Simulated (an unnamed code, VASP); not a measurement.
Au in VASP and in the unnamed code

```
Au
1.0
     1.57441    0.90899    2.03308
    -1.57441    0.90899    2.03308
     0.00000   -1.81797    2.03308
Au
1
Direct
  0.00000 0.00000 0.00000
```

Alike in both runs: task single point; functional r2SCAN; k mesh 9 × 9 × 9; occupations gaussian, width 0.1 eV; no spin polarisation.

|  | VASP | unnamed code |
| --- | --- | --- |
| version | VASP 6.6.1 | unnamed code |
| potentials or method | VASP PAW PBE potentials, release 64 (Au) | scalar-relativistic, plane waves, PAW |
| plane-wave cutoff (eV) | 520 | 500 |
| valence electrons in the cell | 11 | 19 |

|  | VASP | unnamed code | unnamed code less VASP |
| --- | --- | --- | --- |
| gap on the k mesh at the Fermi level (eV) | none | none | - |
| pressure (GPa) | 8.8 | 8.4 | -0.39 |
| largest component of the traceless stress (GPa) | 6.71 | 6.55 | -0.162 |

A gap of «none» marks a metal or a gap that the smearing closes. The functional is the same, so the differences come from potentials, cutoffs and numerics. The two sets of potentials don't hold the same shells in valence.

Caveats: the PAW data sets were made with another functional, which shifts forces and pressure a little (VASP). The runs have no spin-orbit coupling, so splittings on Au are missing.
